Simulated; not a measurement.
A free-standing sheet of 3 atoms a cell, a = 2.811 Å, b = 2.811 Å, 1.89 Å between its outer atoms.

Level of theory: DFT PBE+D3(BJ), scalar-relativistic, plane waves, PAW. Plane waves to 420 eV, a k mesh through Γ of 12×12×1 on the computed 3-atom cell and Gaussian smearing (0.02 eV); no spin polarisation. No periodic images along c.

Path Γ–M–K–Γ, 16 steps a segment, one row in 4; levels in eV from the Fermi level, bands counted among those of the PAW valence electrons:

| k (1/Å) | point | band 13 | band 14 | band 15 | band 16 | band 17 | band 18 |
| --- | --- | --- | --- | --- | --- | --- | --- |
| 0.000 | Γ | -1.55 | -1.55 | -0.74 | 1.76 | 1.76 | 6.63 |
| 0.323 |  | -1.52 | -1.32 | -0.66 | 1.28 | 1.65 | 7.13 |
| 0.645 |  | -1.31 | -1.26 | -0.87 | 0.66 | 1.54 | 8.39 |
| 0.968 |  | -1.79 | -1.78 | -1.26 | 0.90 | 1.60 | 10.14 |
| 1.290 | M | -2.22 | -2.12 | -1.53 | 1.11 | 1.65 | 11.65 |
| 1.477 |  | -2.11 | -1.96 | -1.40 | 1.10 | 1.52 | 11.89 |
| 1.663 |  | -2.15 | -1.69 | -1.21 | 1.08 | 1.25 | 12.51 |
| 1.849 |  | -2.23 | -1.46 | -1.15 | 1.05 | 1.05 | 13.28 |
| 2.036 | K | -2.27 | -1.26 | -1.26 | 1.01 | 1.01 | 13.82 |
| 2.408 |  | -2.03 | -1.61 | -0.95 | 1.00 | 1.07 | 11.37 |
| 2.781 |  | -1.66 | -1.04 | -0.90 | 0.83 | 1.20 | 8.94 |
| 3.153 |  | -1.48 | -1.25 | -0.66 | 1.19 | 1.58 | 7.28 |
| 3.526 | Γ | -1.55 | -1.55 | -0.74 | 1.76 | 1.76 | 6.63 |

```
Band gap on the sampled k points                  : 1.31 eV
Least direct gap                                  : 1.52 eV
Ionisation potential from the Kohn-Sham band edge : 8.11 eV
Electron affinity from the Kohn-Sham band edge    : 6.79 eV
```

Q: It is made of Ni and O. What are its formula and structure?

A: NiO2.

```xyz
3
Lattice="2.8110 0.0000 0.0000 -1.4055 2.4344 0.0000 0.0000 0.0000 32.0000" Properties=species:S:1:pos:R:3 pbc="T T F"
Ni    0.0000    0.0000   16.0000
O     0.0000    1.6229   16.9456
O     1.4055    0.8115   15.0544
```

Other structures weren't ruled out.

Cost: 1 run of about 0.82 core-minutes, on Intel Xeon Platinum 8488C (Sapphire Rapids) (shared hosts).